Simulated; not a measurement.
The calculation used DFT PBE, scalar-relativistic, plane waves, PAW. All cells share a 420 eV cutoff and Γ-centred k meshes spaced at most about 0.3 Å⁻¹ (about 0.25 or finer for metals, 2π included). No spin polarisation.

Each guess is relaxed in cell and atoms at zero pressure, on a coarse mesh first where it starts far from rest and then on a converged one. The steps can't lower the symmetry of the start, but it can rise. Energies are static (0 K, no zero-point motion).

Two unrelaxed guesses for Al4Ir:

A.

Space group P4/mmm (No. 123). a = 3.376 Å, b = 3.376 Å, c = 6.704 Å, α = 90.00°, β = 90.00°, γ = 90.00°
```json
{"atom": "Al", "site": "2g", "symmetry": "4mm", "x": "0.0000", "y": "0.0000", "z": "0.2623"}
{"atom": "Al", "site": "2h", "symmetry": "4mm", "x": "0.5000", "y": "0.5000", "z": "0.2301"}
{"atom": "Ir", "site": "1c", "symmetry": "4/mmm", "x": "0.5000", "y": "0.5000", "z": "0.0000"}
```

B.

Space group Immm (No. 71). a = 3.554 Å, b = 5.568 Å, c = 6.438 Å, α = 90.00°, β = 90.00°, γ = 90.00°
```json
{"atom": "Al", "site": "8l", "symmetry": "m..", "x": "0.0000", "y": "0.2032", "z": "0.3405"}
{"atom": "Ir", "site": "2a", "symmetry": "mmm", "x": "0.0000", "y": "0.0000", "z": "0.0000"}
```

Question: Which guess leads to the lower structure, and by how much?

Answer: A ends lower, by 0.30 eV/atom. A: P4/mmm at 15.3 Å³/atom → P4/mmm at 16.5 Å³/atom; B: Immm at 12.7 Å³/atom → Immm at 17.4 Å³/atom. Counting all near atoms (those within 1.25 times the shortest distance at each site; a plus sign parts nearer from farther groups; a slash parts the counts of unlike sites), the end of A has Al 9/12+1, Ir 8+4 and the end of B has Al 6+2, Ir 4+8. End of A. Conventional cell: a = 2.905 Å, c = 9.767 Å. Al on its first site has 4 Ir at 2.60 Å, 8 Al at 2.84–2.91 Å and 1 Al at 3.20 Å; Al on its second site has 1 Al at 2.65 Å and 8 Al at 2.84–2.91 Å; Ir has 8 Al at 2.60 Å and 4 Ir at 2.91 Å. End of B. Conventional cell: a = 4.705 Å, b = 5.307 Å, c = 6.957 Å. Around Al lie 5 Al at 2.47–2.68 Å, 1 Ir at 2.61 Å and 2 Ir at 2.97 Å; Ir has 4 Al at 2.61 Å and 8 Al at 2.97 Å.

Ends held by symmetry can be saddle points. These runs have no spin–orbit coupling, which can matter for Ir.
